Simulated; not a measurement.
# PbI2 (P-3m1): how far a G0W0 gap depends on its settings

Aim: test how the G0W0 gap of PbI2, CdI2 type moves with the number of bands, the screening cutoff and the other choices.

Code: an electronic-structure code. G0W0, plane waves. Calculated at 0 K for a non-magnetic cell.

2 further runs of the same task are left out: 2 that didn't finish.

### Step 1. The cell

The cell was relaxed beforehand with r2SCAN+rVV10.

Space group P-3m1 (No. 164), trigonal; a = 4.564 Å, c = 7.048 Å in the conventional setting, 42.38 Å³ an atom. Near Pb stand 6 I at 3.24 Å; near I stand 3 Pb at 3.24 Å.

Structure file:

```xyz
3
Lattice="4.5641 0.0000 0.0000 -2.2820 3.9526 0.0000 0.0000 0.0000 7.0475" Properties=species:S:1:pos:R:3 pbc="T T T"
Pb    0.0000    0.0000    0.0000
I     0.0000    2.6351    1.8796
I     2.2820    1.3175    5.1679
```

### Step 2. From LDA, 60 empty bands, 80 eV, plasmon_pole_fit_frequency 5

Contents of input.yaml:

```yaml
crystal:
  lattice:
    - [4.5640816926, 0.0, 0.0]
    - [-2.2820408463, 3.9526106907, 0.0]
    - [0.0, 0.0, 7.0475121411]
  atoms:
    - { symbol: Pb, position: [0.0, 0.0, 0.0] }
    - { symbol: I, position: [0.3333333333, 0.6666666667, 0.2667068022] }
    - { symbol: I, position: [0.6666666667, 0.3333333333, 0.7332931978] }
kpoints:
  mp_grid: { grid: [3, 3, 2] }
hamiltonian:
  xc: lda
scf:
  occupations: { method: fixed }
gw:
  n_empty_bands: 60
  ecut_chi: 80
  qp_bands: [v1, c1]
  qp_kpoints: band_edges
  screening: { model: godby_needs }
  plasmon_pole_fit_frequency: 5
```

Started as:

```console
$ dft run input.yaml --threads 4 --pin off --max-ram 3686MiB --backend cpu --events-out ev --progress --plain --runs-dir out
```

What it wrote (excerpt; [...] marks lines left out):

```text
Warning: RAYON_NUM_THREADS=4 ignored (pool sized by the plan → 4); use --threads N
[...]
Pseudopotentials: kind: paw
Pseudopotential: Pb, paw, valence charge 14, recommended cutoff 420 eV (normal), Pb.paw
Pseudopotential: I, paw, valence charge 17, recommended cutoff 420 eV (normal), I.paw
Functional definition: SPW92
[...]
Crystal: 3 atoms, lattice volume = 127.137 Å³
Basis set: ecut = 420 eV, 2489 PW (Γ)
Bands: 29, of which v1, the nominal top of the filled ones, is band 24 counted from 1 (23 counted from 0)
Symmetry: 12 space group operations
Space group: P-3m1 (ITA 164), of the structure as read, at distance tolerance 5.0e-5 Å
k-points: 6 of 18
[...]
SCF iter   1: F=—  HF=-26315.775972 eV  |F-HF|=—  |Δ(HF+E_count)|=         —  Δρ=3.79e-3  dr2=1.42e-2  ethr=1.77e-3  ⟨swp⟩=5.3  Hψ=665  notcnv=0  defer=15
[...]
SCF iter   7: F=-26315.769762 eV  HF=-26315.769762 eV  |F-HF|=5.33e-9  |Δ(HF+E_count)|=   4.12e-8  Δρ=1.89e-6  dr2=7.76e-9  ethr=2.08e-10  ⟨swp⟩=11.5  Hψ=729  notcnv=0
[...]
NSCF: frozen V_eff on 6 k-points
G₀W₀ screening: q 1/6
G₀W₀ screening: q 2/6 (q-point 3)
G₀W₀ screening: q 3/6 (q-point 4)
G₀W₀ screening: q 4/6 (q-point 5)
G₀W₀ screening: q 5/6 (q-point 6)
G₀W₀ screening: q 6/6 (q-point 2)
G₀W₀ self-energy: k 1/5
G₀W₀ self-energy: k 2/5
G₀W₀ self-energy: k 3/5
G₀W₀ self-energy: k 4/5
G₀W₀ self-energy: k 5/5
NSCF: frozen V_eff on 1 k-points
NSCF: frozen V_eff on 1 k-points
SCF converged after 7 iterations
[...]
  gw.qp_kpoints: band_edges: 5 of 6 stored k-points solved, in 1 pass; an edge of the gap read off the rows below is read off those points alone
    valence top: of the k-points left out ik 4 came nearest to being solved in a further pass, in band 24 (counted from 1, as in the quasiparticle table): it holds the edge there only if its correction is more favourable than any solved in that band by at least 0.747 eV; those differ by 0.138 eV
    conduction bottom: of the k-points left out ik 4 came nearest to being solved in a further pass, in band 25 (counted from 1, as in the quasiparticle table): it holds the edge there only if its correction is more favourable than any solved in that band by at least 2.042 eV; those [...]
    ik  band        ε_KS         Σx   Σc(E_QP)       V_xc       Z   E_QP_lin       E_QP  E_QP is
     0    24      3.9568   -17.2613     2.5044   -14.8491  0.7349     4.0489     4.0491  root
     0    25      7.0241    -7.4768    -3.1301   -11.6371  0.7723     8.0680     8.0542  root
     1    24      4.6827   -17.3819     1.9804   -15.6316  0.7487     4.9121     4.9127  root
     1    25      6.7282    -7.2306    -3.1657   -11.4374  0.7765     7.7832     7.7692  root
     2    24      4.3548   -17.1925     2.1724   -15.1608  0.7452     4.4951     4.4954  root
     2    25      7.3837    -7.7929    -3.1350   -11.9960  0.7717     8.4666     8.4518  root
     3    24      4.0241   -16.7661     2.2290   -14.6287  0.7438     4.1156     4.1158  root
     3    25      7.7924    -8.4136    -3.1066   -12.6076  0.7680     8.8956     8.8797  root
     5    24      4.5598   -17.4570     2.1171   -15.5145  0.7482     4.7341     4.7345  root
     5    25      7.8462    -7.9991    -3.1269   -12.2061  0.7697     8.9416     8.9263  root
```

It took 4.2 s on 4 threads of Arm Neoverse V1, shared host; peak memory 0.42 GiB.

On its 3×3×2 mesh the gap goes from 2.05 eV (LDA) to 2.86 eV, a shift of +0.81 eV, with 60 empty bands and a screening cutoff of 80 eV. The renormalisation factors Z of the two edge bands lie between 0.73 and 0.78.

### Step 3. From PBE, 150 empty bands, 100 eV

input.yaml: that of step 2 with these lines changed.

```diff
@@ -12,3 +12,3 @@
 hamiltonian:
-  xc: lda
+  xc: pbe
 scf:
@@ -16,7 +16,6 @@
 gw:
-  n_empty_bands: 60
-  ecut_chi: 80
+  n_empty_bands: 150
+  ecut_chi: 100
   qp_bands: [v1, c1]
   qp_kpoints: band_edges
-  screening: { model: godby_needs }
-  plasmon_pole_fit_frequency: 5
+  screening: { model: contour_deformation }
```

Started as:

```console
$ dft run input.yaml --threads 4 --pin off --max-ram 3686MiB --backend cpu --events-out ev --progress --plain --runs-dir out
```

What it wrote:

```text
Warning: RAYON_NUM_THREADS=4 ignored (pool sized by the plan → 4); use --threads N
Engine: dft, aarch64-unknown-linux-gnu
[... 3 set-up lines as earlier in the session ...]
Functional definition: PBE
  parameter kappa = 0.804
  parameter beta = 0.06672455060314922
  exchange = pbe_x(kappa = kappa, mu = beta*pi^2/3)
  correlation = pbe_c(beta = beta)
Crystal: 3 atoms, lattice volume = 127.137 Å³
Basis set: ecut = 420 eV, 2489 PW (Γ)
Bands: 29, of which v1, the nominal top of the filled ones, is band 24 counted from 1 (23 counted from 0)
[... 2 set-up lines as earlier in the session ...]
k-points: 6 of 18
Non-local potential: Pb, projectors of the file, l = 0: 2, l = 1: 2, l = 2: 2, l = 3: 2
Non-local potential: I, projectors of the file, l = 0: 2, l = 1: 2, l = 2: 2, l = 3: 2
PAW form: soft (Blöchl's): semilocal exchange-correlation on the pseudo side does not see the compensation charge
PAW one-centre angular grid: Pb, 590 points (default); XC on 64 Gauss nodes
PAW one-centre angular grid: I, 590 points (default); XC on 64 Gauss nodes
Initial density: superposition of atomic densities (neutral atoms: chi_scale 0, normalization atom), corrected by the library's trained network
Initial wavefunctions: pseudopotential atomic-orbital guess
Functional: x = pbe(κ = 0.804, μ = 0.2195149727645171), c = pbe(β = 0.06672455060314922)
SCF iter   1: F=—  HF=-26934.186430 eV  |F-HF|=—  |Δ(HF+E_count)|=         —  Δρ=6.53e-4  dr2=4.14e-4  ethr=1.77e-3  ⟨swp⟩=5.2  Hψ=650  notcnv=0  defer=14
preconditioner: auto → Resta (q_TF=auto, 2.319 Å⁻¹)  ε∞=2.7  [insulator: Δε(μ)=2.233 eV  Ē_g=13.456 eV  n_scr=22 (ndim 8)  ℏωp=17.4 eV  f_vac=0.123  ε∞_Penn≈2.7]
SCF iter   2: F=—  HF=-26934.184628 eV  |F-HF|=—  |Δ(HF+E_count)|=   1.80e-3  Δρ=4.02e-4  dr2=1.95e-4  ethr=8.63e-7  ⟨swp⟩=3.0  Hψ=435  notcnv=0  defer=16
SCF iter   3: F=—  HF=-26934.184657 eV  |F-HF|=—  |Δ(HF+E_count)|=   2.87e-5  Δρ=2.47e-4  dr2=6.27e-5  ethr=4.07e-7  ⟨swp⟩=2.5  Hψ=317  notcnv=0  defer=16
SCF iter   4: F=—  HF=-26934.184739 eV  |F-HF|=—  |Δ(HF+E_count)|=   8.23e-5  Δρ=7.67e-5  dr2=5.19e-6  ethr=1.31e-7  ⟨swp⟩=2.0  Hψ=318  notcnv=0  defer=15
SCF iter   5: F=—  HF=-26934.184739 eV  |F-HF|=—  |Δ(HF+E_count)|=   4.53e-7  Δρ=5.17e-5  dr2=2.77e-6  ethr=1.08e-8  ⟨swp⟩=2.7  Hψ=238  notcnv=0  defer=15
SCF iter   6: F=-26934.184738 eV  HF=-26934.184738 eV  |F-HF|=1.09e-8  |Δ(HF+E_count)|=   1.21e-6  Δρ=4.77e-6  dr2=6.10e-8  ethr=2.08e-10  ⟨swp⟩=10.5  Hψ=944  notcnv=0
SCF 1 converged in 6 iterations: F = -26934.184738 eV  dr2 = 6.10e-8
NSCF: frozen V_eff on 6 k-points
G₀W₀ screening: q 1/6
G₀W₀ screening: q 2/6 (q-point 3)
G₀W₀ screening: q 3/6 (q-point 4)
G₀W₀ screening: q 4/6 (q-point 5)
G₀W₀ screening: q 5/6 (q-point 6)
G₀W₀ screening: q 6/6 (q-point 2)
G₀W₀ self-energy: k 1/5
G₀W₀ self-energy: k 2/5
G₀W₀ self-energy: k 3/5
G₀W₀ self-energy: k 4/5
G₀W₀ self-energy: k 5/5
NSCF: frozen V_eff on 1 k-points
NSCF: frozen V_eff on 1 k-points
SCF converged after 6 iterations
Free energy (F): -26934.184738 eV
Harris-Foulkes:  -26934.184738 eV  (|F-HF|=1.09e-8)
Internal energy: -26934.184738 eV  (E = F + TS)
E sigma→0 (E₀):  -26934.184738 eV
Fermi energy:    5.003087 eV
--- Per-component energies (eV) ---
  E_band       = -877.604962
  E_kinetic    = 663.776623
  E_local      = -5515.867686  (includes V_loc(G=0)·N_el)
  E_nonlocal   = 168.046513
  E_hartree    = 2679.089125
  E_xc         = -476.983957
  E_vxc        = -389.384540  (∫ρ·V_xc dr)
  E_paw        = -20034.899923  (= ΣΔE_a)
  E_vpaw       = -1162.351103  (= ΣTr[D̂ρ^β])
  E_aug_tail   = 0.000035  (compensation charges beyond the density's cutoff)
  E_ewald      = -4417.345469
  E_smearing   = -0.000000  (= −TS)
  E_closure    = 0.000000  (closes the sum)
  Σ components = -26934.184738   (vs F -26934.184738, Δ=0.00e0)
--- Band table (eV; the first three rows and the last of 6) ---
  k-point 0: bands = ["-38.8814", "-38.8813", "-38.8794", "-38.8794", "-38.8790", "-38.8790", "-38.8698", "-38.8698", "-38.8698", "-38.8698", "-11.1557", "-11.1557", "-11.1466", "-11.1371", "-11.1371", "-7.1488", "-6.4402", "-1.9244", "3.8531", "4.0259", "4.0259", "4.1071", "4.1071", "4.2582", "7.4941", "8.3446", "8.3446", "11.3825", "12.4089"]
  k-point 1: bands = ["-38.8813", "-38.8813", "-38.8793", "-38.8793", "-38.8791", "-38.8791", "-38.8698", "-38.8698", "-38.8698", "-38.8698", "-11.1557", "-11.1557", "-11.1465", "-11.1371", "-11.1371", "-6.9819", "-6.6651", "-1.7410", "3.0934", "3.8905", "3.8905", "4.2836", "4.2836", "5.0031", "7.2323", "8.1683", "8.1683", "11.3860", "12.3731"]
  k-point 2: bands = ["-38.8813", "-38.8812", "-38.8794", "-38.8793", "-38.8791", "-38.8790", "-38.8698", "-38.8698", "-38.8697", "-38.8696", "-11.1846", "-11.1509", "-11.1443", "-11.1343", "-11.1284", "-6.7346", "-6.3054", "-2.2163", "2.2399", "2.7489", "3.1550", "3.9392", "4.2772", "4.6716", "7.8522", "8.6328", "9.1257", "10.4440", "12.4436"]
  k-point 5: bands = ["-38.8812", "-38.8812", "-38.8793", "-38.8792", "-38.8792", "-38.8791", "-38.8697", "-38.8697", "-38.8697", "-38.8697", "-11.1741", "-11.1741", "-11.1338", "-11.1331", "-11.1331", "-6.3578", "-6.3578", "-2.4458", "2.0779", "2.0779", "2.3804", "4.2280", "4.2280", "4.8764", "8.2898", "8.2898", "9.0982", "12.0757", "12.7416"]
--- G₀W₀: contour deformation, 6 samples at zero and on the imaginary axis and 1 off it, 18 q-points, 150 empty bands' worth ---
  eigenvalues of the whole cell's RPA ε∞ on this k-mesh (on a slab, of 1 + 4πα/V) = 4.8983, 6.6184, 6.6184; static W/v taken at q = 0 is 0.163930
  bands read: the sum over 174 bands ends inside a degenerate multiplet in 2 slots, whose members it reads at an even weight; the widest, k=0: bands 174 to 175 (counted from 1) at 1/2 each
  gw.qp_kpoints: band_edges: 5 of 6 stored k-points solved, in 1 pass; an edge of the gap read off the rows below is read off those points alone
    valence top: of the k-points left out ik 4 came nearest to being solved in a further pass, in band 24 (counted from 1, as in the quasiparticle table): it holds the edge there only if its correction is more favourable than any solved in that band by at least 0.725 eV; those differ by 0.102 eV
    conduction bottom: of the k-points left out ik 4 came nearest to being solved in a further pass, in band 25 (counted from 1, as in the quasiparticle table): it holds the edge there only if its correction is more favourable than any solved in that band by at least 1.961 eV; those differ by 0.074 eV
    ik  band        ε_KS         Σx   Σc(E_QP)       V_xc       Z   E_QP_lin       E_QP  E_QP is
     0    24      4.2582   -17.2804     2.1863   -14.5482  0.7442     3.7055     3.7124  root
     0    25      7.4941    -7.3904    -3.3720   -11.1371  0.7863     7.8709     7.8687  root
     1    24      5.0031   -17.3846     1.5892   -15.3175  0.7623     4.5211     4.5252  root
     1    25      7.2323    -7.1886    -3.3962   -10.9486  0.7905     7.5981     7.5961  root
     2    24      4.6716   -17.1803     1.7946   -14.8455  0.7575     4.1256     4.1313  root
     2    25      7.8522    -7.7393    -3.3780   -11.5273  0.7846     8.2649     8.2621  root
     3    24      4.3549   -16.7821     1.8644   -14.3380  0.7545     3.7682     3.7752  root
     3    25      8.2418    -8.3222    -3.3706   -12.1272  0.7795     8.6794     8.6762  root
     5    24      4.8764   -17.4509     1.7294   -15.2033  0.7599     4.3532     4.3581  root
     5    25      8.2898    -7.9574    -3.3712   -11.7663  0.7810     8.7308     8.7275  root
```

It took 9.5 s on 4 threads of Arm Neoverse V1, shared host; peak memory 0.63 GiB.

With 150 empty bands and 100 eV for the screening, the 3×3×2 mesh shows 2.23 eV for PBE and 3.07 eV for the quasiparticles (+0.84 eV). The renormalisation factors Z of the two edge bands lie between 0.74 and 0.79.

### Step 4. From PBE, 15 empty bands, 60 eV

input.yaml: that of step 3 with these lines changed.

```diff
@@ -16,4 +16,4 @@
 gw:
-  n_empty_bands: 150
-  ecut_chi: 100
+  n_empty_bands: 15
+  ecut_chi: 60
   qp_bands: [v1, c1]
```

Started as:

```console
$ dft run input.yaml --threads 4 --pin off --max-ram 3686MiB --backend cpu --events-out ev --progress --plain --runs-dir out
```

What it wrote:

```text
Warning: RAYON_NUM_THREADS=4 ignored (pool sized by the plan → 4); use --threads N
[... 9 set-up lines as earlier in the session ...]
Crystal: 3 atoms, lattice volume = 127.137 Å³
Basis set: ecut = 420 eV, 2489 PW (Γ)
Bands: 29, of which v1, the nominal top of the filled ones, is band 24 counted from 1 (23 counted from 0)
[... 2 set-up lines as earlier in the session ...]
k-points: 6 of 18
[... 8 set-up lines as earlier in the session ...]
SCF iter   1: F=—  HF=-26934.186430 eV  |F-HF|=—  |Δ(HF+E_count)|=         —  Δρ=6.53e-4  dr2=4.14e-4  ethr=1.77e-3  ⟨swp⟩=5.2  Hψ=650  notcnv=0  defer=14
preconditioner: auto → Resta (q_TF=auto, 2.319 Å⁻¹)  ε∞=2.7  [insulator: Δε(μ)=2.233 eV  Ē_g=13.456 eV  n_scr=22 (ndim 8)  ℏωp=17.4 eV  f_vac=0.123  ε∞_Penn≈2.7]
SCF iter   2: F=—  HF=-26934.184628 eV  |F-HF|=—  |Δ(HF+E_count)|=   1.80e-3  Δρ=4.02e-4  dr2=1.95e-4  ethr=8.63e-7  ⟨swp⟩=3.0  Hψ=435  notcnv=0  defer=16
SCF iter   3: F=—  HF=-26934.184657 eV  |F-HF|=—  |Δ(HF+E_count)|=   2.87e-5  Δρ=2.47e-4  dr2=6.27e-5  ethr=4.07e-7  ⟨swp⟩=2.5  Hψ=317  notcnv=0  defer=16
SCF iter   4: F=—  HF=-26934.184739 eV  |F-HF|=—  |Δ(HF+E_count)|=   8.23e-5  Δρ=7.67e-5  dr2=5.19e-6  ethr=1.31e-7  ⟨swp⟩=2.0  Hψ=318  notcnv=0  defer=15
SCF iter   5: F=—  HF=-26934.184739 eV  |F-HF|=—  |Δ(HF+E_count)|=   4.53e-7  Δρ=5.17e-5  dr2=2.77e-6  ethr=1.08e-8  ⟨swp⟩=2.7  Hψ=238  notcnv=0  defer=15
SCF iter   6: F=-26934.184738 eV  HF=-26934.184738 eV  |F-HF|=1.09e-8  |Δ(HF+E_count)|=   1.21e-6  Δρ=4.77e-6  dr2=6.10e-8  ethr=2.08e-10  ⟨swp⟩=10.5  Hψ=944  notcnv=0
SCF 1 converged in 6 iterations: F = -26934.184738 eV  dr2 = 6.10e-8
NSCF: frozen V_eff on 6 k-points
G₀W₀ screening: q 1/6
G₀W₀ screening: q 2/6 (q-point 3)
G₀W₀ screening: q 3/6 (q-point 4)
G₀W₀ screening: q 4/6 (q-point 5)
G₀W₀ screening: q 5/6 (q-point 6)
G₀W₀ screening: q 6/6 (q-point 2)
G₀W₀ self-energy: k 1/5
G₀W₀ self-energy: k 2/5
G₀W₀ self-energy: k 3/5
G₀W₀ self-energy: k 4/5
G₀W₀ self-energy: k 5/5
NSCF: frozen V_eff on 1 k-points
NSCF: frozen V_eff on 1 k-points
SCF converged after 6 iterations
Free energy (F): -26934.184738 eV
Harris-Foulkes:  -26934.184738 eV  (|F-HF|=1.09e-8)
Internal energy: -26934.184738 eV  (E = F + TS)
E sigma→0 (E₀):  -26934.184738 eV
Fermi energy:    5.003087 eV
--- Per-component energies (eV) ---
  E_band       = -877.604962
  E_kinetic    = 663.776623
  E_local      = -5515.867686  (includes V_loc(G=0)·N_el)
  E_nonlocal   = 168.046513
  E_hartree    = 2679.089125
  E_xc         = -476.983957
  E_vxc        = -389.384540  (∫ρ·V_xc dr)
  E_paw        = -20034.899923  (= ΣΔE_a)
  E_vpaw       = -1162.351103  (= ΣTr[D̂ρ^β])
  E_aug_tail   = 0.000035  (compensation charges beyond the density's cutoff)
  E_ewald      = -4417.345469
  E_smearing   = -0.000000  (= −TS)
  E_closure    = 0.000000  (closes the sum)
  Σ components = -26934.184738   (vs F -26934.184738, Δ=0.00e0)
--- Band table (eV; the first three rows and the last of 6) ---
  k-point 0: bands = ["-38.8814", "-38.8813", "-38.8794", "-38.8794", "-38.8790", "-38.8790", "-38.8698", "-38.8698", "-38.8698", "-38.8698", "-11.1557", "-11.1557", "-11.1466", "-11.1371", "-11.1371", "-7.1488", "-6.4402", "-1.9244", "3.8531", "4.0259", "4.0259", "4.1071", "4.1071", "4.2582", "7.4941", "8.3446", "8.3446", "11.3825", "12.4089"]
  k-point 1: bands = ["-38.8813", "-38.8813", "-38.8793", "-38.8793", "-38.8791", "-38.8791", "-38.8698", "-38.8698", "-38.8698", "-38.8698", "-11.1557", "-11.1557", "-11.1465", "-11.1371", "-11.1371", "-6.9819", "-6.6651", "-1.7410", "3.0934", "3.8905", "3.8905", "4.2836", "4.2836", "5.0031", "7.2323", "8.1683", "8.1683", "11.3860", "12.3731"]
  k-point 2: bands = ["-38.8813", "-38.8812", "-38.8794", "-38.8793", "-38.8791", "-38.8790", "-38.8698", "-38.8698", "-38.8697", "-38.8696", "-11.1846", "-11.1509", "-11.1443", "-11.1343", "-11.1284", "-6.7346", "-6.3054", "-2.2163", "2.2399", "2.7489", "3.1550", "3.9392", "4.2772", "4.6716", "7.8522", "8.6328", "9.1257", "10.4440", "12.4436"]
  k-point 5: bands = ["-38.8812", "-38.8812", "-38.8793", "-38.8792", "-38.8792", "-38.8791", "-38.8697", "-38.8697", "-38.8697", "-38.8697", "-11.1741", "-11.1741", "-11.1338", "-11.1331", "-11.1331", "-6.3578", "-6.3578", "-2.4458", "2.0779", "2.0779", "2.3804", "4.2280", "4.2280", "4.8764", "8.2898", "8.2898", "9.0982", "12.0757", "12.7416"]
--- G₀W₀: contour deformation, 6 samples at zero and on the imaginary axis and 1 off it, 18 q-points, 15 empty bands' worth ---
  eigenvalues of the whole cell's RPA ε∞ on this k-mesh (on a slab, of 1 + 4πα/V) = 4.8097, 6.5778, 6.5778; static W/v taken at q = 0 is 0.165423
  gw.qp_kpoints: band_edges: 5 of 6 stored k-points solved, in 1 pass; an edge of the gap read off the rows below is read off those points alone
    valence top: of the k-points left out ik 4 came nearest to being solved in a further pass, in band 24 (counted from 1, as in the quasiparticle table): it holds the edge there only if its correction is more favourable than any solved in that band by at least 0.725 eV; those differ by 0.187 eV
    conduction bottom: of the k-points left out ik 4 came nearest to being solved in a further pass, in band 25 (counted from 1, as in the quasiparticle table): it holds the edge there only if its correction is more favourable than any solved in that band by at least 1.961 eV; those differ by 0.142 eV
    ik  band        ε_KS         Σx   Σc(E_QP)       V_xc       Z   E_QP_lin       E_QP  E_QP is
     0    24      4.2582   -17.2804     2.9153   -14.5482  0.7503     4.4405     4.4413  root
     0    25      7.4941    -7.3904    -2.5315   -11.1371  0.7961     8.7373     8.7092  root
     1    24      5.0031   -17.3846     2.4084   -15.3175  0.7704     5.3423     5.3443  root
     1    25      7.2323    -7.1886    -2.5838   -10.9486  0.7994     8.4338     8.4084  root
     2    24      4.6716   -17.1803     2.5650   -14.8455  0.7647     4.9007     4.9017  root
     2    25      7.8522    -7.7393    -2.5311   -11.5273  0.7944     9.1400     9.1091  root
     3    24      4.3549   -16.7821     2.5979   -14.3380  0.7609     4.5082     4.5087  root
     3    25      8.2418    -8.3222    -2.4868   -12.1272  0.7903     9.5966     9.5600  root
     5    24      4.8764   -17.4509     2.5306   -15.2033  0.7681     5.1580     5.1594  root
     5    25      8.2898    -7.9574    -2.5171   -11.7663  0.7911     9.6155     9.5816  root
```

Wall time 2.4 s (4 threads of Arm Neoverse V1, shared host); peak memory 0.37 GiB.

With 15 empty bands and 60 eV for the screening, the 3×3×2 mesh shows 2.23 eV for PBE and 3.06 eV for the quasiparticles (+0.83 eV). The renormalisation factors Z of the two edge bands lie between 0.75 and 0.80.

### Step 5. All runs side by side

```
start  potentials   frequencies  empty bands  cutoff (eV)   mesh  Kohn-Sham gap (eV)  G0W0 gap (eV)
  LDA         PAW  pole at 5 eV           60           80  3×3×2                2.05           2.86
  PBE         PAW          full          150          100  3×3×2                2.23           3.07
  PBE         PAW          full           15           60  3×3×2                2.23           3.06
```

Gaps are those on each run's own mesh.

**Reading.** Over the runs in the table the G0W0 gap on the mesh spans 2.86 to 3.07 eV, and the shift from the starting levels +0.81 to +0.84 eV; where more than one setting differs between two runs, no single one explains their difference. The G0W0 figures hold for the stated bands, cutoff and mesh and aren't extrapolated. Spin-orbit coupling is left out.
